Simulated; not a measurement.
**Structures of CdHg: which is lowest?**

Plane-wave DFT with scalar-relativistic PAW potentials, cutoff 420 eV, Γ-centred meshes chosen by cell and gap, Gaussian smearing with energies taken to zero width. Every cell was relaxed (cell and atoms) in a run of its own, within the symmetry of its start. Functional: LDA.

Relaxed structures (starts from databases or built by putting these elements on another compound's sites):
A. P2/m, 2 atoms in the computed cell, a = 3.062 Å, b = 3.219 Å, c = 4.286 Å, β = 98.5°; sites (symmetry × multiplicity) Cd 2/m × 1, Hg 2/m × 1; start: built
B. P6_3/mmc, 4 atoms in the computed cell, a = 2.976 Å, c = 10.897 Å; sites (symmetry × multiplicity) Cd -3m. × 2, Hg -6m2 × 2; start: built

Problem. Rank them by energy. Could pressure change the order?

Solution.
| structure | group | E − E(lowest) (meV/atom) | V (Å³/atom) | gap on mesh (eV) |
| --- | --- | --- | --- | --- |
| A | P2/m | 0.0 | 20.89 | 0.00 |
| B | P6_3/mmc | 26.6 | 20.89 | 0.00 |

A is lowest, 27 meV/atom under B. The two lowest differ in volume by under 3 %, too little for a first-order estimate of what pressure does to that pair (other pairs aren't weighed here); with rigid cells even 3 % in favour of the higher one would need about 7 GPa. Other structures may lie lower than all of these, and vibrations aren't counted.

Spin-orbit coupling is left out, which matters for the bands of heavy elements.

Cost: of two timed runs behind this (LDA cell relaxation; inputs of 2 to 4 atoms), the shorter needed 94 s of wall time and the longer 4.7 min, on one thread (processor not recorded). The program was a development build.
